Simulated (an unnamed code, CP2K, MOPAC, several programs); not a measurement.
Energy against volume for CdSiN₂, ordered on the wurtzite lattice (P3m1) with 4 atoms a cell, at fixed shape and fractional coordinates, computed by several methods (PBE and r2SCAN, where shown, with plane waves in the unnamed code); the cell shown is that of r2SCAN. With free coordinates or axes held, a curve is too stiff, and on another method's shape its minimum isn't the method's own volume. Space group P3m1 (No. 156), trigonal; a = 3.117 Å, c = 5.745 Å in the conventional setting, 12.09 Å³ an atom. Around Cd lie 4 N at 2.15–2.29 Å; around Si lie 4 N at 1.62–1.91 Å; around N lie 3 Si at 1.91 Å and 1 Cd at 2.29 Å; around N lie 1 Si at 1.62 Å and 3 Cd at 2.15 Å. No spin polarisation and no zero-point or thermal motion; the cell was built from a prototype and may be hypothetical. Energies count from each curve's lowest point; fits are third-order Birch-Murnaghan.

```
CELL_PARAMETERS angstrom
3.11732 0.00000 0.00000
-1.55866 2.69968 0.00000
0.00000 0.00000 5.74459
ATOMIC_POSITIONS crystal
Cd 0.33333 0.66667 0.01073
Si 0.66667 0.33333 0.52360
N 0.33333 0.66667 0.40993
N 0.66667 0.33333 0.80574
```

**Question.** PBE/DZVP (CP2K), on the shape of the cell shown, gives

| V (Å³/atom) | E (meV/atom) |
| --- | --- |
| 10.636 | 192.00 |
| 11.361 | 63.65 |
| 12.086 | 5.88 |
| 12.811 | 0.00 |
| 13.537 | 29.92 |

What equilibrium volume and bulk modulus follow?

**Answer.** V₀ = 12.55 Å³ an atom and B₀ = 156 GPa.

PM7 (MOPAC), on the shape of the cell shown, as a cluster of 128 atoms at the zone centre:
```csv
V (Å³/atom),E (meV/atom)
10.636,1043.29
11.361,561.56
12.086,253.93
12.811,77.99
13.537,0.00
```
The lowest point is an end point, so the minimum isn't bracketed.

light PBE (260 eV, its own mesh), on the shape of the cell shown:
```csv
V (Å³/atom),E (meV/atom)
11.119,78.99
11.603,21.89
12.086,0.13
12.570,0.00
13.053,2.55
13.537,26.83
```
The points scatter about a smooth fit, as a low cutoff and a light mesh can make them, so no fit is quoted.

PBE, on the shape of its own relaxed cell:
```tsv
V (Å³/atom)	E (meV/atom)
11.682	25.16
12.054	5.88
12.427	0.00
12.800	5.47
13.173	20.51
```
V₀ = 12.42 Å³ an atom and B₀ = 162 GPa.

**Question.** r2SCAN, on the shape of its own relaxed cell, gives

| V (Å³/atom) | E (meV/atom) |
| --- | --- |
| 11.361 | 27.68 |
| 11.724 | 6.56 |
| 12.086 | 0.00 |
| 12.449 | 5.81 |
| 12.811 | 22.20 |

What equilibrium volume and bulk modulus follow?

**Answer.** V₀ = 12.09 Å³ an atom and B₀ = 182 GPa.

Wall times, where recorded: PBE single point in the unnamed code (11 runs, 4 atoms), 0.61 to 2.5 s each on 2 threads; r2SCAN single point in the unnamed code (5 runs, 4 atoms), 5.4 to 7.1 s each on 2 threads. They ran on Arm Neoverse V1. Each time covers all that its run computed. The hosts were shared with other jobs. The unnamed code was a development build.
